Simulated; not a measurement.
**Polymorphs of NbAgTe2Br3**

These are results of an electronic-structure code, DFT PBE, scalar-relativistic, plane waves, PAW, not measurements. All cells share a 420 eV cutoff and Γ-centred k meshes spaced at most about 0.3 Å⁻¹ (about 0.25 or finer for metals, 2π included). Spin is collinear in cells that carry moments; the others ran without spin or lost their moments.

Energies over the elements count from the elements' standard structures at the same level, with no fitted energy shifts. The references include crystalline Br.

These are static total energies at zero pressure. Only the structures computed here compete, so a lower one can exist. Weakly bound directions are ill-defined at this level, which has no dispersion term (Amm2 at 35.3 Å³/atom, Amm2 at 45.0 Å³/atom, Pmm2), and this can change margins and order among such cells. These runs have no spin–orbit coupling, which can matter for Te. In Amm2 at 45.0 Å³/atom, Pmm2 an odd number of electrons in the primitive cell allows no gap without spin; a larger cell or a magnetic state could open one. A magnetic state wasn't ruled out in cells without spin, among them Amm2 at 45.0 Å³/atom, Pmm2. The reference forms of Br and Te are held partly by dispersion forces, which this level lacks. The magnetic state reached may not be the lowest.

Invented guesses were relaxed alike, and ends that match in structure, energy and magnetic state were merged. ΔE counts from the first row. Coordination counts Br or Te atoms around Ag and Nb (for each partner element, those within 1.25 times its shortest distance or 1.15 times the sum of covalent radii, where it is the nearest in units of that sum or under 1.3; a plus sign parts groups by distance over the sum of covalent radii).

```
#           reached from  type and space group  atoms  Å³/atom  coordination  ΔE (meV/atom)  gap on mesh (eV)           moments
1  K2PdBrCl3 type (Amm2)         Amm2 (No. 38)      7     35.3    Nb 6, Ag 3              0              0.00  parallel, 0.5 μB
2            random cell         Amm2 (No. 38)      7     45.0    Nb 5, Ag 2            100              0.00              none
3            random cell         Pmm2 (No. 25)      7     38.1  Nb 4, Ag 1+4            237              0.00              none
```

The lowest: Space group Amm2 (No. 38), orthorhombic, a = 3.778 Å, b = 8.861 Å, c = 14.771 Å. Nb has 2 Br at 2.57 Å, 4 Te at 2.87 Å and 1 Ag at 3.15 Å; Ag is surrounded by 3 Br at 2.52–2.61 Å and 1 Nb at 3.15 Å; around Te lie 1 Te at 2.75 Å and 2 Nb at 2.87 Å; Br on a site of symmetry mm2 is surrounded by 1 Ag at 2.52 Å; Br on a site of symmetry m has 1 Nb at 2.57 Å and 1 Ag at 2.61 Å. Its energy over the elements is −0.40 eV/atom. Whether it is stable depends on the other phases of the system, which aren't compared here. An observed structure of this formula, if there is one, may be missing.

```xyz
7
Lattice="3.7781 0.0000 0.0000 0.0000 4.4303 7.3853 0.0000 -4.4303 7.3853" Properties=species:S:1:pos:R:3 pbc="T T T"
Nb    0.0000    0.0000    2.2796
Ag    0.0000    0.0000   13.9030
Te    1.8891   -1.3740    3.9407
Te    1.8891    1.3740    3.9407
Br    0.0000    0.0000   11.3872
Br    0.0000   -2.3703    8.1228
Br    0.0000    2.3703    8.1228
```

The second: Space group Amm2 (No. 38), orthorhombic, a = 5.571 Å, b = 13.132 Å, c = 8.607 Å. Around Nb lie 2 Br at 2.48 Å, 1 Te at 2.62 Å and 2 Te at 2.81 Å; around Ag lie 1 Br at 2.53 Å and 1 Te at 2.64 Å; Te on its first site has 1 Ag at 2.64 Å and 2 Nb at 2.81 Å; Br on a site of symmetry mm2 has 1 Ag at 2.53 Å and 2 Te at 3.03 Å; 2 more sites not described. Counting Br or Te atoms around Ag and Nb, the first has Nb 6, Ag 3 and the second has Nb 5, Ag 2. The first holds Te–Te pairs (shortest 2.75 Å); in the second the shortest Te–Te distance is 3.58 Å. Cells relaxed within their symmetry can be saddle points.

```
Nb Ag Te Br
1.0
     5.57057    0.00000    0.00000
     0.00000    6.56576    4.30339
     0.00000   -6.56576    4.30339
Nb Ag Te Br
1 1 2 3
Direct
  0.50000 0.27894 0.27894
  0.00000 0.01445 0.01445
  0.00000 0.32134 0.32134
  0.50000 0.58315 0.58315
  0.00000 0.72076 0.72076
  0.50000 0.31464 0.97889
  0.50000 0.97889 0.31464
```

Some structure types and database cells were kept out of the candidates from the start, so a known form may be missing.
